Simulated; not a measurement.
Vibrational response of Mo3WSe8

Method: DFT PBE, scalar-relativistic, plane waves, PAW. Settings: 420 eV plane-wave cutoff, Γ-centred 12×12×1 mesh, fixed occupations. No spin polarisation. Phonons by linear response, acoustic sum rule imposed.

Equilibrium structure at this level:
```yaml
crystal:
  lattice:
    - [3.32063, 0.00000, 0.00000]
    - [-1.66031, 2.87575, 0.00000]
    - [0.00000, 0.00000, 30.33355]
  atoms:
    - { symbol: Mo, position: [0.66667, 0.33333, 0.00000] }
    - { symbol: Mo, position: [0.33333, 0.66667, 0.75046] }
    - { symbol: Mo, position: [0.33333, 0.66667, 0.24954] }
    - { symbol: W, position: [0.66667, 0.33333, 0.50000] }
    - { symbol: Se, position: [0.33333, 0.66667, 0.05502] }
    - { symbol: Se, position: [0.33333, 0.66667, 0.55533] }
    - { symbol: Se, position: [0.66667, 0.33333, 0.80547] }
    - { symbol: Se, position: [0.66667, 0.33333, 0.30456] }
    - { symbol: Se, position: [0.33333, 0.66667, 0.94498] }
    - { symbol: Se, position: [0.33333, 0.66667, 0.44467] }
    - { symbol: Se, position: [0.66667, 0.33333, 0.69544] }
    - { symbol: Se, position: [0.66667, 0.33333, 0.19453] }
```

It was reached by relaxing an invented guess, and it needn't be the stable form of this composition. Spin–orbit coupling is left out, which matters for heavy elements. Modes under 40 cm⁻¹ are poorly fixed. No dispersion correction is applied, so modes and constants that involve weak contacts between layers, chains or molecules come out too soft.

Optical modes at Γ (transverse, no macroscopic field):
```tsv
frequency (cm⁻¹)	degeneracy	IR intensity of the level ((D/Å)²/amu)
≈0	2	0.00
≈0	2	0.00
≈0	2	0.00
≈0	1	0.00
5	1	0.00
7	1	0.00
162	2	0.00
162	2	0.00
162	2	0.00
168	2	0.00
235	1	0.00
235	1	0.00
235	1	0.00
239	2	0.75
241	1	0.00
277	2	6.15
277	2	0.00
277	2	1.02
298	1	0.03
343	1	0.21
343	1	0.00
343	1	0.00
```

All 33 optical modes at Γ are real: no displacement of atoms at fixed cell lowers the energy to second order. Strains and modes at other wave vectors aren't tested by this run.

| Property | Result |
| --- | --- |
| Electronic dielectric constant ε∞ (principal values) | 3.97, 14.11, 14.11 |
| Static dielectric constant ε0 (principal values) | 4.0, 14.5, 14.5 |
| Refractive index √ε∞, mean | 3.28 |
| Kohn–Sham gap on the mesh | 1.22 eV |
| Cost | 20 min on 4 threads of Arm Neoverse V2 (shared host), peak memory 5.3 GiB |

Born effective charges (e):
| atom | Z*xx | Z*yy | Z*zz | mean |
| --- | --- | --- | --- | --- |
| Mo (atom 1) | -1.76 | -1.76 | -0.42 | -1.31 |
| W (atom 4) | -1.17 | -1.17 | -0.35 | -0.90 |
| Se (atom 5) | 0.88 | 0.88 | 0.21 | 0.66 |
| Se (atom 6) | 0.59 | 0.59 | 0.17 | 0.45 |
